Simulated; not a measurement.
Computed with DFT PBE, scalar-relativistic, plane waves, PAW. All cells share a 420 eV cutoff and Γ-centred k meshes spaced about 0.3 Å⁻¹ or finer (0.25 for metals, 2π included). No spin polarisation.

Structures of TaCl3F, relaxed with PBE:

A.

```cif
data_structure
_symmetry_space_group_name_H-M 'C2/m'
_symmetry_Int_Tables_number 12
_cell_length_a 13.3638
_cell_length_b 6.5067
_cell_length_c 9.4982
_cell_angle_alpha 90.000
_cell_angle_beta 134.598
_cell_angle_gamma 90.000
_cell_volume 588.09
loop_
_atom_site_label
_atom_site_type_symbol
_atom_site_symmetry_multiplicity
_atom_site_Wyckoff_symbol
_atom_site_fract_x
_atom_site_fract_y
_atom_site_fract_z
_atom_site_occupancy
Ta1 Ta 4 g 0.00000 0.76720 0.00000 1
Cl1 Cl 8 j 0.99541 0.25137 0.75258 1
Cl2 Cl 4 i 0.69902 0.50000 0.19290 1
F1 F 4 i 0.62973 0.00000 0.12567 1
```

B.

```cif
data_structure
_symmetry_space_group_name_H-M 'Immm'
_symmetry_Int_Tables_number 71
_cell_length_a 4.1117
_cell_length_b 4.8429
_cell_length_c 14.7739
_cell_angle_alpha 90.000
_cell_angle_beta 90.000
_cell_angle_gamma 90.000
_cell_volume 294.19
loop_
_atom_site_label
_atom_site_type_symbol
_atom_site_symmetry_multiplicity
_atom_site_Wyckoff_symbol
_atom_site_fract_x
_atom_site_fract_y
_atom_site_fract_z
_atom_site_occupancy
Ta1 Ta 2 a 0.00000 0.00000 0.00000 1
Cl1 Cl 4 i 0.00000 0.00000 0.84273 1
Cl2 Cl 2 d 0.00000 0.50000 0.00000 1
F1 F 2 b 0.50000 0.00000 0.00000 1
```

C.

```cif
data_structure
_symmetry_space_group_name_H-M 'Cm'
_symmetry_Int_Tables_number 8
_cell_length_a 13.2684
_cell_length_b 6.7736
_cell_length_c 9.0967
_cell_angle_alpha 90.000
_cell_angle_beta 132.355
_cell_angle_gamma 90.000
_cell_volume 604.16
loop_
_atom_site_label
_atom_site_type_symbol
_atom_site_symmetry_multiplicity
_atom_site_Wyckoff_symbol
_atom_site_fract_x
_atom_site_fract_y
_atom_site_fract_z
_atom_site_occupancy
Ta1 Ta 4 b 0.49597 0.28149 0.99493 1
Cl1 Cl 4 b 0.26114 0.25060 0.74824 1
Cl2 Cl 2 a 0.00906 0.00000 0.79529 1
Cl3 Cl 2 a 0.98455 0.00000 0.19637 1
Cl4 Cl 2 a 0.99906 0.50000 0.18090 1
Cl5 Cl 2 a 0.02014 0.50000 0.83758 1
F1 F 4 b 0.68748 0.27829 0.19576 1
```

With PBE the energies per atom relative to A are: B +120 meV, C −71 meV.

Task: Does r2SCAN, as single points on these cells at 500 eV, keep the order?

Result: The order stays C < A < B.

```tsv
cell	group	coarse PBE screen (meV/atom, to 10)	PBE, fine mesh (meV/atom)	r2SCAN at the PBE cell (meV/atom)	r2SCAN pressure (GPa)	gap PBE (eV)	gap r2SCAN (eV)
A	C2/m	0	0	0	-1.3	0.90	1.20
B	Immm	120	120	132	-1.3	0.00	0.00
C	Cm	-70	-71	-64	-1.2	1.63	1.93
```

Energies count from A, gaps are read on the mesh, and pressure is positive in compression.

Weakly bound directions are ill-defined at this level, which has no dispersion term (C2/m, Immm, Cm), and this can change margins and order among such cells. Spin–orbit coupling, which can matter for Ta, is left out. Kohn–Sham gaps at this level usually fall short of measured ones. In Immm an odd number of electrons in the primitive cell allows no gap without spin; a larger cell or a magnetic state could open one. A magnetic state wasn't ruled out in cells without spin, among them Immm. With atoms moved at random, C came back. A and B had no clear such test and can be saddle points.

Wall times, where recorded: PBE single point (2 runs, 5 atoms), 40 to 41 s each on one thread; r2SCAN single point (3 runs, 5 to 10 atoms), 97 s to 2.6 min each on one thread; PBE cell relaxation (3 runs, 5 to 10 atoms), 79 s to 17 min each on 1 to 4 threads. They ran on Arm Neoverse V1. Launch command of the longest: `dft run input.yaml --threads 1 --pin off --max-ram 2560MiB --backend cpu --events-out ev --progress --plain --runs-dir out`. This isn't a like-for-like benchmark. The hosts were shared, so the times are rough. The program was a development build.
